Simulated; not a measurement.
# TiSe2 (CdI2 type): from the first guess to the electronic structure, part 3 of 4

What volume does TiSe2 (CdI2 type) take, and is it a metal or an insulator at this level? The pressure is brought towards zero step by step, and the electronic structure follows.

DFT r²SCAN, scalar-relativistic, plane waves, PAW (the target; the first runs use scalar-relativistic PBE). Earlier steps stand in the parts before.

## 6. Stepping to 23.143 Å³/atom, shape and atoms relaxed

input.yaml reads:

```yaml
crystal:
  lattice:
    - [3.6107561198, 0.0, 0.0]
    - [-1.8053780599, 3.1270065266, 0.0]
    - [0.0, 0.0, 6.14904152]
  atoms:
    - { symbol: Ti, position: [0.0, 0.0, 0.0] }
    - { symbol: Se, position: [0.3333333333, 0.6666666667, 0.2516088245] }
    - { symbol: Se, position: [0.6666666667, 0.3333333333, 0.7483911755] }
basis:
  ecutwfc: 500
  ecutrho_ratio: 4
kpoints:
  mp_grid: { grid: [12, 12, 6] }
hamiltonian:
  xc: r2scan
scf:
  occupations: { method: gaussian, width: 0.05 }
output:
  forces: true
  stress: true
  eigenvalues: true
relax:
  f_tol: 0.04
  max_steps: 40
  cell: { stress_tol: 0.4, fix: [volume] }
```

On the command line:

```sh
dft run input.yaml --threads 4 --pin off --max-ram 7168MiB --backend cpu --events-out ev --progress --plain --runs-dir out
```

The program printed:

```text
Warning: RAYON_NUM_THREADS=4 ignored (pool sized by the plan → 4); use --threads N
Engine: dft, x86_64-unknown-linux-gnu
Pseudopotentials: kind: paw
Pseudopotential: Ti, paw, valence charge 12, recommended cutoff 500 eV (meta_gga), Ti.paw
Pseudopotential: Se, paw, valence charge 16, recommended cutoff 500 eV (meta_gga), Se.paw
Functional definition: r2SCAN
  parameter k0 = 0.174
  parameter k1 = 0.065
  parameter a1 = 4.9479
  exchange = r2scan_x(k0 = k0, k1 = k1, a1 = a1)
  correlation = r2scan_c
Crystal: 3 atoms, lattice volume = 69.428 Å³
Basis set: ecut = 500 eV, 1775 PW (Γ), exchange–correlation on 108×108×180 points (64 copies of the dense FFT grid, shifted against one another)
Bands: 27, of which v1, the nominal top of the filled ones, is band 22 counted from 1 (21 counted from 0)
Symmetry: 12 space group operations
Space group: P-3m1 (ITA 164), of the structure as read, at distance tolerance 4.1e-5 Å
k-points: 100 of 864
Non-local potential: Ti, projectors of the file, l = 0: 3, l = 1: 2, l = 2: 3, l = 3: 1
Non-local potential: Se, projectors of the file, l = 0: 2, l = 1: 2, l = 2: 3, l = 3: 1
PAW form: soft (Blöchl's): semilocal exchange-correlation on the pseudo side does not see the compensation charge
PAW frozen core: Ti, regenerated for the run's functional (the file was generated under x = pbe(κ = 0.804, μ = 0.2195149727645171), c = pbe(β = 0.06672455060314922))
PAW frozen core: Se, regenerated for the run's functional (the file was generated under x = pbe(κ = 0.804, μ = 0.2195149727645171), c = pbe(β = 0.06672455060314922))
PAW one-centre angular grid: Ti, 590 points (default); XC on 160 Gauss nodes
PAW one-centre angular grid: Se, 590 points (default); XC on 160 Gauss nodes
Initial density: superposition of atomic densities (neutral atoms: chi_scale 0, normalization atom), corrected by the library's trained network
Initial wavefunctions: pseudopotential atomic-orbital guess
Functional: x = r2scan, c = r2scan; τ floored in thin density (d = 2e-4 eV/Å³)
SCF iter   1: F=—  HF=-13464.576673 eV  |F-HF|=—  |Δ(HF+E_count)|=         —  Δρ=2.75e-2  dr2=1.08e0  dr2_τ=4.14e-2  ethr=1.77e-3  ⟨swp⟩=5.6  Hψ=10059  notcnv=0
preconditioner: auto → Resta (q_TF=auto, 2.529 Å⁻¹)  ε∞=6.5  [insulator: Δε(μ)=0.163 eV  Ē_g=7.626 eV  σ=0.050 eV  W_gap=0.98  n_scr=22 (ndim 8)  ℏωp=17.8 eV  f_vac=0.050  D(μ)=0.01/eV (n_scr^D=0)  ε∞_Penn≈6.5]
SCF iter   2: F=—  HF=-13464.557208 eV  |F-HF|=—  |Δ(HF+E_count)|=   1.95e-2  Δρ=2.51e-2  dr2=7.21e-1  dr2_τ=6.00e-2  ethr=1.77e-3  ⟨swp⟩=2.8  Hψ=5455  notcnv=0  defer=93
preconditioner: auto → LDOS  [insulator: Δε(μ)=0.070 eV  Ē_g=6.943 eV  σ=0.050 eV  W_gap=0.66  n_scr=22 (ndim 8)  ℏωp=17.8 eV  f_vac=0.055  D(μ)=0.68/eV (n_scr^D=2)  ε∞_Penn≈7.6  β→1.0]
SCF iter   3: F=—  HF=-13464.491256 eV  |F-HF|=—  |Δ(HF+E_count)|=   6.60e-2  Δρ=3.15e-3  dr2=1.18e-2  dr2_τ=2.20e-4  ethr=1.64e-3  ⟨swp⟩=2.0  Hψ=3334  notcnv=0  defer=93
SCF iter   4: F=—  HF=-13464.491790 eV  |F-HF|=—  |Δ(HF+E_count)|=   5.34e-4  Δρ=1.55e-3  dr2=2.50e-3  dr2_τ=7.15e-5  ethr=2.68e-5  ⟨swp⟩=2.0  Hψ=3709  notcnv=0  defer=93
SCF iter   5: F=—  HF=-13464.491516 eV  |F-HF|=—  |Δ(HF+E_count)|=   2.74e-4  Δρ=9.24e-4  dr2=1.20e-3  dr2_τ=1.23e-5  ethr=5.67e-6  ⟨swp⟩=2.0  Hψ=3030  notcnv=0  defer=93
SCF iter   6: F=—  HF=-13464.491390 eV  |F-HF|=—  |Δ(HF+E_count)|=   1.26e-4  Δρ=1.25e-4  dr2=1.80e-5  dr2_τ=5.35e-8  ethr=2.74e-6  ⟨swp⟩=2.0  Hψ=2766  notcnv=0  defer=93
SCF iter   7: F=—  HF=-13464.491385 eV  |F-HF|=—  |Δ(HF+E_count)|=   4.15e-6  Δρ=1.87e-5  dr2=2.18e-7  dr2_τ=2.92e-8  ethr=4.10e-8  ⟨swp⟩=2.4  Hψ=4228  notcnv=0  defer=93
SCF iter   8: F=-13464.491385 eV  HF=-13464.491385 eV  |F-HF|=4.14e-8  |Δ(HF+E_count)|=   4.95e-8  Δρ=6.59e-6  dr2=5.34e-8  dr2_τ=1.24e-9  ethr=2.27e-10  ⟨swp⟩=8.7  Hψ=10296  notcnv=0
SCF 1 converged in 8 iterations: F = -13464.491385 eV  dr2 = 5.34e-8
relax step   1: F+E_penalty+E_count = -13464.49138539 eV  Δ(F+E_penalty+E_count) = +0.000e0 eV  max|allowed force component| = 5.648e-1 eV/Å  Δτ_max = 0.0000 Å  P = -3.332 GPa  Ω = 69.428 Å³  fix = [volume]  reactions: volume -3.332 GPa  (8 SCF iters, dr2 threshold 1.00e-7 eV, accepted)
Initial density: handed on by an earlier stage of this run
Initial wavefunctions: those handed on with the density
iter 1 solved again at ethr=1.32e-4 eV; its pass at ethr=3.10e-3 eV (dr2=5.81e-2 eV) is discarded
SCF iter   1: F=—  HF=-13464.351229 eV  |F-HF|=—  |Δ(HF+E_count)|=         —  Δρ=9.36e-3  dr2=5.82e-2  dr2_τ=8.79e-2  ethr=1.32e-4  ⟨swp⟩=1.0  Hψ=13143  notcnv=0
preconditioner: auto → LDOS  [metal: Δε(μ)=0.008 eV  Ē_g=7.474 eV  σ=0.050 eV  W_gap=0.08  n_scr=22 (ndim 8)  ℏωp=17.8 eV  f_vac=0.123  D(μ)=0.55/eV (n_scr^D=2)  β→1.0]
SCF iter   2: F=—  HF=-13464.513049 eV  |F-HF|=—  |Δ(HF+E_count)|=   1.62e-1  Δρ=1.30e-2  dr2=1.95e-1  dr2_τ=7.46e-3  ethr=1.32e-4  ⟨swp⟩=3.1  Hψ=5432  notcnv=0  recentre
preconditioner: auto → Resta (q_TF=auto, 2.529 Å⁻¹)  ε∞=6.3  [insulator: Δε(μ)=0.081 eV  Ē_g=7.719 eV  σ=0.050 eV  W_gap=0.75  n_scr=22 (ndim 8)  ℏωp=17.8 eV  f_vac=0.118  D(μ)=0.10/eV (n_scr^D=0)  ε∞_Penn≈6.3  β→0.5]
SCF iter   3: F=—  HF=-13464.485094 eV  |F-HF|=—  |Δ(HF+E_count)|=   2.80e-2  Δρ=2.69e-3  dr2=3.43e-3  dr2_τ=1.36e-4  ethr=1.32e-4  ⟨swp⟩=2.1  Hψ=4408  notcnv=0  defer=1
SCF iter   4: F=—  HF=-13464.485894 eV  |F-HF|=—  |Δ(HF+E_count)|=   8.00e-4  Δρ=8.89e-4  dr2=8.28e-4  dr2_τ=2.34e-5  ethr=7.80e-6  ⟨swp⟩=2.6  Hψ=4812  notcnv=0  defer=4
SCF iter   5: F=—  HF=-13464.485997 eV  |F-HF|=—  |Δ(HF+E_count)|=   1.03e-4  Δρ=4.06e-4  dr2=1.72e-4  dr2_τ=4.20e-6  ethr=1.88e-6  ⟨swp⟩=1.9  Hψ=3236  notcnv=0  defer=4
SCF iter   6: F=—  HF=-13464.486018 eV  |F-HF|=—  |Δ(HF+E_count)|=   2.08e-5  Δρ=1.45e-4  dr2=3.67e-5  dr2_τ=4.71e-7  ethr=3.90e-7  ⟨swp⟩=2.1  Hψ=3498  notcnv=0  defer=4
SCF iter   7: F=—  HF=-13464.486020 eV  |F-HF|=—  |Δ(HF+E_count)|=   2.12e-6  Δρ=4.53e-5  dr2=3.78e-6  dr2_τ=4.38e-8  ethr=8.35e-8  ⟨swp⟩=2.8  Hψ=4665  notcnv=0  defer=4
SCF iter   8: F=—  HF=-13464.486020 eV  |F-HF|=—  |Δ(HF+E_count)|=   1.14e-7  Δρ=2.62e-5  dr2=1.27e-6  dr2_τ=2.03e-8  ethr=8.59e-9  ⟨swp⟩=2.0  Hψ=4792  notcnv=0  defer=4
SCF iter   9: F=-13464.486020 eV  HF=-13464.486020 eV  |F-HF|=1.81e-8  |Δ(HF+E_count)|=   8.18e-8  Δρ=4.41e-6  dr2=3.61e-8  dr2_τ=4.33e-10  ethr=6.82e-10  ⟨swp⟩=3.1  Hψ=8829  notcnv=0
SCF 2 converged in 9 iterations: F = -13464.486020 eV  dr2 = 3.61e-8
relax step   2: F+E_penalty+E_count = -13464.48602002 eV  Δ(F+E_penalty+E_count) = +5.365e-3 eV  max|allowed force component| = 7.549e-1 eV/Å  Δτ_max = 0.1281 Å  P = +3.001 GPa  Ω = 69.428 Å³  energy of the carried Pulay correction = +3.909e-18 eV  fix = [volume]  (9 SCF iters, dr2 threshold 3.00e-7 eV, rejected (line search))
Basis set: ecut = 500 eV, 1823 PW (Γ), exchange–correlation on 108×108×180 points (64 copies of the dense FFT grid, shifted against one another)
iter 1 solved again at ethr=3.13e-5 eV; its pass at ethr=3.10e-3 eV (dr2=1.38e-2 eV) is discarded
SCF iter   1: F=—  HF=-13464.539611 eV  |F-HF|=—  |Δ(HF+E_count)|=         —  Δρ=4.86e-3  dr2=1.27e-2  dr2_τ=2.79e-2  ethr=3.13e-5  ⟨swp⟩=1.0  Hψ=11707  notcnv=0
preconditioner: auto → LDOS  [metal: Δε(μ)=0.058 eV  Ē_g=7.374 eV  σ=0.050 eV  W_gap=0.45  n_scr=22 (ndim 8)  ℏωp=17.8 eV  f_vac=0.080  D(μ)=0.61/eV (n_scr^D=2)  β→1.0]
SCF iter   2: F=—  HF=-13464.534239 eV  |F-HF|=—  |Δ(HF+E_count)|=   5.37e-3  Δρ=3.76e-3  dr2=1.23e-2  dr2_τ=4.65e-4  ethr=2.89e-5  ⟨swp⟩=2.0  Hψ=5300  notcnv=0
SCF iter   3: F=—  HF=-13464.531049 eV  |F-HF|=—  |Δ(HF+E_count)|=   3.19e-3  Δρ=1.02e-3  dr2=9.86e-4  dr2_τ=4.78e-5  ethr=2.80e-5  ⟨swp⟩=2.1  Hψ=4148  notcnv=0
SCF iter   4: F=—  HF=-13464.531048 eV  |F-HF|=—  |Δ(HF+E_count)|=   5.74e-7  Δρ=4.00e-4  dr2=3.53e-4  dr2_τ=1.15e-5  ethr=2.24e-6  ⟨swp⟩=2.3  Hψ=3205  notcnv=0
SCF iter   5: F=—  HF=-13464.531010 eV  |F-HF|=—  |Δ(HF+E_count)|=   3.85e-5  Δρ=8.24e-5  dr2=2.95e-6  dr2_τ=3.17e-7  ethr=8.02e-7  ⟨swp⟩=2.0  Hψ=3293  notcnv=0
SCF iter   6: F=—  HF=-13464.531013 eV  |F-HF|=—  |Δ(HF+E_count)|=   3.21e-6  Δρ=2.25e-5  dr2=2.27e-7  dr2_τ=6.56e-9  ethr=6.70e-9  ⟨swp⟩=2.0  Hψ=3498  notcnv=0
SCF iter   7: F=—  HF=-13464.531013 eV  |F-HF|=—  |Δ(HF+E_count)|=   3.26e-7  Δρ=4.07e-6  dr2=8.02e-9  dr2_τ=4.62e-10  ethr=5.17e-10  ⟨swp⟩=3.0  Hψ=4923  notcnv=0
SCF iter   8: F=-13464.531013 eV  HF=-13464.531013 eV  |F-HF|=6.22e-10  |Δ(HF+E_count)|=   9.34e-9  Δρ=9.37e-7  dr2=3.98e-10  dr2_τ=2.42e-11  ethr=4.36e-12  ⟨swp⟩=4.6  Hψ=9798  notcnv=0
SCF 3 converged in 8 iterations: F = -13464.531013 eV  dr2 = 3.98e-10
relax step   3: F+E_penalty+E_count = -13464.53101330 eV  Δ(F+E_penalty+E_count) = -3.963e-2 eV  max|allowed force component| = 8.075e-2 eV/Å  Δτ_max = 0.0546 Å  P = -0.867 GPa  Ω = 69.428 Å³  energy of the carried Pulay correction = +7.818e-18 eV  fix = [volume]  reactions: volume -0.867 GPa  (8 SCF iters, accepted)
iter 1 solved again at ethr=8.14e-6 eV; its pass at ethr=3.10e-3 eV (dr2=3.58e-3 eV) is discarded
SCF iter   1: F=—  HF=-13464.529779 eV  |F-HF|=—  |Δ(HF+E_count)|=         —  Δρ=2.18e-3  dr2=4.55e-3  dr2_τ=3.92e-3  ethr=8.14e-6  ⟨swp⟩=2.0  Hψ=12845  notcnv=0
preconditioner: auto → LDOS  [metal: Δε(μ)=0.008 eV  Ē_g=7.398 eV  σ=0.050 eV  W_gap=0.09  n_scr=22 (ndim 8)  ℏωp=17.8 eV  f_vac=0.096  D(μ)=0.50/eV (n_scr^D=2)  β→1.0]
SCF iter   2: F=—  HF=-13464.537996 eV  |F-HF|=—  |Δ(HF+E_count)|=   8.22e-3  Δρ=4.44e-3  dr2=2.75e-2  dr2_τ=8.78e-4  ethr=8.14e-6  ⟨swp⟩=2.0  Hψ=5048  notcnv=0  recentre
SCF iter   3: F=—  HF=-13464.534634 eV  |F-HF|=—  |Δ(HF+E_count)|=   3.36e-3  Δρ=8.98e-4  dr2=8.09e-4  dr2_τ=1.12e-5  ethr=8.14e-6  ⟨swp⟩=2.0  Hψ=4300  notcnv=0
SCF iter   4: F=—  HF=-13464.534638 eV  |F-HF|=—  |Δ(HF+E_count)|=   4.17e-6  Δρ=1.30e-4  dr2=7.01e-6  dr2_τ=5.89e-7  ethr=1.84e-6  ⟨swp⟩=1.6  Hψ=2772  notcnv=0
SCF iter   5: F=—  HF=-13464.534641 eV  |F-HF|=—  |Δ(HF+E_count)|=   2.66e-6  Δρ=3.16e-5  dr2=8.09e-7  dr2_τ=2.99e-8  ethr=1.59e-8  ⟨swp⟩=2.3  Hψ=4272  notcnv=0
SCF iter   6: F=-13464.534641 eV  HF=-13464.534641 eV  |F-HF|=2.42e-8  |Δ(HF+E_count)|=   1.91e-7  Δρ=1.01e-5  dr2=3.33e-8  dr2_τ=2.19e-9  ethr=6.82e-10  ⟨swp⟩=5.8  Hψ=11440  notcnv=0
SCF 4 converged in 6 iterations: F = -13464.534641 eV  dr2 = 3.33e-8
relax step   4: F+E_penalty+E_count = -13464.53464083 eV  Δ(F+E_penalty+E_count) = -3.628e-3 eV  max|allowed force component| = 1.177e-2 eV/Å  Δτ_max = 0.0174 Å  P = +0.023 GPa  Ω = 69.428 Å³  energy of the carried Pulay correction = +7.818e-18 eV  fix = [volume]  reactions: volume +0.023 GPa  (6 SCF iters, dr2 threshold 3.00e-7 eV, accepted)
Basis set: ecut = 500 eV, 1775 PW (Γ), exchange–correlation on 108×108×192 points (64 copies of the dense FFT grid, shifted against one another)
Initial wavefunctions: pseudopotential atomic-orbital guess (no wavefunctions were taken with the density)
iter 1 solved again at ethr=1.06e-7 eV; its pass at ethr=3.10e-3 eV (dr2=4.68e-5 eV) is discarded
SCF iter   1: F=—  HF=-13464.534451 eV  |F-HF|=—  |Δ(HF+E_count)|=         —  Δρ=1.36e-4  dr2=4.15e-7  dr2_τ=1.51e-6  ethr=1.06e-7  ⟨swp⟩=3.5  Hψ=16550  notcnv=0
preconditioner: auto → LDOS  [metal: Δε(μ)=0.007 eV  Ē_g=7.419 eV  σ=0.050 eV  W_gap=0.08  n_scr=22 (ndim 8)  ℏωp=17.8 eV  f_vac=0.097  D(μ)=0.50/eV (n_scr^D=2)  β→1.0]
SCF iter   2: F=—  HF=-13464.534665 eV  |F-HF|=—  |Δ(HF+E_count)|=   2.14e-4  Δρ=1.05e-5  dr2=2.20e-7  dr2_τ=3.40e-9  ethr=9.44e-10  ⟨swp⟩=2.5  Hψ=4434  notcnv=0
SCF iter   3: F=—  HF=-13464.534665 eV  |F-HF|=—  |Δ(HF+E_count)|=   2.23e-8  Δρ=1.75e-5  dr2=5.54e-7  dr2_τ=1.49e-8  ethr=5.00e-10  ⟨swp⟩=2.0  Hψ=3303  notcnv=0  recentre
SCF iter   4: F=—  HF=-13464.534665 eV  |F-HF|=—  |Δ(HF+E_count)|=   5.44e-8  Δρ=2.56e-6  dr2=3.91e-9  dr2_τ=8.44e-10  ethr=5.00e-10  ⟨swp⟩=2.0  Hψ=3293  notcnv=0
SCF iter   5: F=-13464.534665 eV  HF=-13464.534665 eV  |F-HF|=2.07e-10  |Δ(HF+E_count)|=   2.14e-8  Δρ=5.49e-7  dr2=1.78e-10  dr2_τ=1.20e-11  ethr=4.36e-12  ⟨swp⟩=4.6  Hψ=8737  notcnv=0
SCF 5 converged in 5 iterations: F = -13464.534665 eV  dr2 = 1.78e-10
relax step   5: F+E_penalty+E_count = -13464.53466516 eV  Δ(F+E_penalty+E_count) = -2.433e-5 eV  max|allowed force component| = 1.169e-2 eV/Å  Δτ_max = 0.0000 Å  P = +0.023 GPa  Ω = 69.428 Å³  fix = [volume]  reactions: volume +0.023 GPa  stress off target by 2.43e-2 GPa on what of the cell is left free  SCF on the basis re-selected at this cell (its energy is not comparable with the rows above)  (5 SCF iters)
basis re-selected at this cell: Δ(F+E_penalty+E_count) = -2.433e-5 eV, ΔP = +0.001 GPa vs the last step (what re-selecting the basis moved, of the pressure what is left beyond the Pulay correction that the steps carried, after the strain that the cell walked since its last selection, with what the two solves' SCF thresholds leave and, on support functions, any second-order correction that the steps lacked; it is no measure of the basis error at this ecutwfc). The dense FFT grid was sized anew with the basis: this SCF ran on 27×27×48 points, the steps before it on 27×27×45, so part of this shift can come from that change (see relax.cell in the input reference). This SCF's stress stands 2.43e-2 GPa from its target on what of the cell is left free (relax.cell.stress_tol is 4.00e-1 GPa) and its largest allowed force component is 1.17e-2 eV/Å (relax.f_tol is 4.00e-2 eV/Å): within both
SCF converged after 5 iterations
Free energy (F): -13464.534665 eV
Harris-Foulkes:  -13464.534665 eV  (|F-HF|=2.07e-10)
Internal energy: -13464.534035 eV  (E = F + TS)
E sigma→0 (E₀):  -13464.534350 eV
Entropy (-TS):   -0.000630 eV (-0.210 meV/atom)
Fermi energy:    8.619405 eV
--- Per-component energies (eV) ---
  E_band       = -1004.694711
  E_kinetic    = 509.595674
  E_local      = -6215.202463  (includes V_loc(G=0)·N_el)
  E_nonlocal   = -1185.487365
  E_hartree    = 2988.130512
  E_xc         = -290.768581
  E_vxc        = -345.735137  (∫ρ·V_xc dr)
  E_paw        = -4905.147789  (= ΣΔE_a)
  E_vpaw       = 236.430765  (= ΣTr[D̂ρ^β])
  E_aug_tail   = -0.000334  (compensation charges beyond the density's cutoff)
  E_vtau       = 19.443323  (kinetic-family band-sum trace: ∫τ·v_τ [+ j·A + Jᵃ·Aᵃ] dr)
  E_ewald      = -4361.870693
  E_core_change = -3.782998  (= ΣΔE_core)
  E_smearing   = -0.000630  (= −TS)
  E_closure    = -0.000000  (closes the sum)
  Σ components = -13464.534665   (vs F -13464.534665, Δ=0.00e0)
--- Forces (eV/Å), atoms counted from 1 ---
  atom   1  Ti    -0.00000000    -0.00000000     0.00000000
  atom   2  Se     0.00000000    -0.00000000     0.01169308
  atom   3  Se    -0.00000000     0.00000000    -0.01169308
  max |Σ_I F_I| component: 5.78e-19 eV/Å
--- Stress (GPa, compression-positive) ---
        0.011182       0.000000       0.000000
        0.000000       0.011182      -0.000000
        0.000000      -0.000000       0.047701
  P = ⅓ Tr σ = 0.0234 GPa (0.234 kbar)
--- Band table (eV; the first three rows and the last of 100) ---
  k-point 0: bands = ["-51.6720", "-39.5201", "-39.5201", "-39.5196", "-39.5196", "-39.5053", "-39.5053", "-39.5047", "-39.5047", "-39.4967", "-39.4963", "-26.8282", "-26.8129", "-26.8129", "-5.8468", "-4.5562", "3.3149", "5.9661", "5.9661", "8.2306", "8.8489", "8.8489", "9.0345", "9.0345", "9.3781", "12.0202", "12.0202"]
  k-point 1: bands = ["-51.6720", "-39.5201", "-39.5201", "-39.5196", "-39.5196", "-39.5053", "-39.5053", "-39.5047", "-39.5047", "-39.4967", "-39.4963", "-26.8283", "-26.8129", "-26.8129", "-5.8054", "-4.6243", "3.5168", "5.9724", "5.9724", "7.6875", "8.8211", "8.8211", "9.0334", "9.0334", "9.5934", "12.0623", "12.0623"]
  k-point 2: bands = ["-51.6720", "-39.5201", "-39.5201", "-39.5196", "-39.5196", "-39.5053", "-39.5053", "-39.5048", "-39.5048", "-39.4966", "-39.4964", "-26.8283", "-26.8129", "-26.8129", "-5.7066", "-4.7750", "4.0329", "5.9852", "5.9852", "6.7440", "8.7675", "8.7675", "9.0304", "9.0304", "9.7955", "12.1463", "12.1463"]
  k-point 99: bands = ["-51.6647", "-39.5192", "-39.5187", "-39.5187", "-39.5182", "-39.5055", "-39.5055", "-39.5051", "-39.5051", "-39.4954", "-39.4954", "-26.8715", "-26.8715", "-26.8057", "-4.1432", "-4.1432", "4.2467", "4.2467", "4.4910", "5.4959", "6.2178", "6.2178", "9.7291", "9.9623", "9.9623", "11.7876", "11.7876"]
--- Relaxed structure (4 steps of the walk, 3 accepted, 1 SCFs on fresh bases) ---
  F+E_penalty+E_count = -13464.53466516 eV   max|allowed force component| = 1.169e-2 eV/Å   (the final SCF, on the basis selected at the relaxed cell)
  cell:  # Å, volume = 69.4280 Å³
    - [3.559257657329303, -7.219091839235721e-33, 1.2407814098686397e-33]
    - [-1.7796288286646516, 3.0824075498614647, 1.1379609302306662e-33]
    - [2.1130245725290522e-33, 3.4576765732293584e-33, 6.328268267081698]
  atoms:
    - { symbol: Ti, position: [3.576110843358843e-34, -8.554196090658669e-36, -8.236092143148846e-84] }
    - { symbol: Se, position: [0.3333333333333333, 0.6666666666666666, 0.23989758426651708] }
    - { symbol: Se, position: [0.6666666666666665, 0.3333333333333333, 0.7601024157334828] }
```

Run time: 21 s. Hardware: 4 threads of AMD EPYC 7R43 (Zen 3), shared host; peak memory 0.71 GiB.

Step by step:

```csv
step,energy from step 1 (meV/atom),largest force component (eV/Å),pressure (GPa),volume (Å³/atom)
1,0.0,0.565,-3.33,23.143
2,1.8,0.755,3.00,23.143
3,-13.2,0.081,-0.87,23.143
4,-14.4,0.012,0.02,23.143
5,-14.4,0.012,0.02,23.143
```

Step 1 is the start. Step 2 was tried and not accepted. Step 5 repeats the geometry before it on a plane-wave basis chosen anew for the final cell, which leaves the energy as it was. The run keeps the 12 symmetry operations that it found, so it can't reach a distortion that breaks them.

This gives: volume 23.143 Å³/atom, pressure 0.02 GPa, no gap.

## 7. Next volume: 23.172 Å³/atom, shape and atoms relaxed

input.yaml reads:

```yaml
crystal:
  lattice:
    - [3.5607489895, 0.0, 0.0]
    - [-1.7803744948, 3.0836990814, 0.0]
    - [0.0, 0.0, 6.3309198172]
  atoms:
    - { symbol: Ti, position: [0.0, 0.0, 0.0] }
    - { symbol: Se, position: [0.3333333333, 0.6666666667, 0.2398975843] }
    - { symbol: Se, position: [0.6666666667, 0.3333333333, 0.7601024157] }
basis:
  ecutwfc: 500
  ecutrho_ratio: 4
kpoints:
  mp_grid: { grid: [12, 12, 6] }
hamiltonian:
  xc: r2scan
scf:
  occupations: { method: gaussian, width: 0.05 }
output:
  forces: true
  stress: true
  eigenvalues: true
relax:
  f_tol: 0.01
  max_steps: 40
  cell: { stress_tol: 0.1, fix: [volume] }
```

On the command line:

```sh
dft run input.yaml --threads 4 --pin off --max-ram 7168MiB --backend cpu --events-out ev --progress --plain --runs-dir out
```

The program printed, cut to the lines that bear on the results:

```text
Warning: RAYON_NUM_THREADS=4 ignored (pool sized by the plan → 4); use --threads N
[...]
Pseudopotentials: kind: paw
Pseudopotential: Ti, paw, valence charge 12, recommended cutoff 500 eV (meta_gga), Ti.paw
Pseudopotential: Se, paw, valence charge 16, recommended cutoff 500 eV (meta_gga), Se.paw
Functional definition: r2SCAN
[...]
Crystal: 3 atoms, lattice volume = 69.515 Å³
[...]
  F+E_penalty+E_count = -13464.53464975 eV   max|allowed force component| = 1.653e-3 eV/Å   (the final SCF, on the basis selected at the relaxed cell)
  cell:  # Å, volume = 69.5153 Å³
    - [3.5607489894960915, 2.886746337527035e-11, 0.0]
    - [-1.7803744947730458, 3.083699081388951, 0.0]
    - [0.0, 0.0, 6.3309198172]
  atoms:
    - { symbol: Ti, position: [0.0, 0.0, 0.0] }
    - { symbol: Se, position: [0.33333333333333337, 0.6666666666666667, 0.23989758430000005] }
    - { symbol: Se, position: [0.6666666666666667, 0.33333333333333337, 0.7601024157000001] }
```

Wall time 8.4 s (4 threads of AMD EPYC 7R43 (Zen 3), shared host); peak memory 0.73 GiB.

Step by step:

```csv
step,energy from step 1 (meV/atom),largest force component (eV/Å),pressure (GPa),volume (Å³/atom)
1,0.0,0.002,-0.08,23.172
2,0.0,0.002,-0.08,23.172
```

Step 1 is the start. Step 2 repeats the geometry before it on a plane-wave basis chosen anew for the final cell, which leaves the energy as it was. The run keeps the 12 symmetry operations that it found, so it can't reach a distortion that breaks them.

Read off: volume 23.172 Å³/atom, pressure -0.08 GPa, a metal on this mesh.

## 8. The way to zero pressure

```csv
step,level,mesh,relaxed,volume (Å³/atom),pressure (GPa)
2,PBE,6×6×4,all,23.511,0.13
3,r²SCAN,12×12×6,"shape, atoms",23.511,-0.23
4,r²SCAN,12×12×6,"shape, atoms",23.417,-0.22
5,r²SCAN,12×12×6,"shape, atoms",21.865,1.23
6,r²SCAN,12×12×6,"shape, atoms",23.143,0.02
7,r²SCAN,12×12×6,"shape, atoms",23.172,-0.08
```

The cell before and after:

| cell as typed | before | after | change |
| --- | --- | --- | --- |
| a (Å) | 3.609 | 3.561 | -1.3 % |
| b (Å) | 3.609 | 3.561 | -1.3 % |
| c (Å) | 5.822 | 6.331 | +8.7 % |
| volume (Å³/atom) | 21.888 | 23.172 | +5.9 % |
| shortest distance (Å) | 2.548 | 2.556 | +0.3 % |
| space group | P-3m1 | P-3m1 | same |

(Part 3 of 4 ends here.)
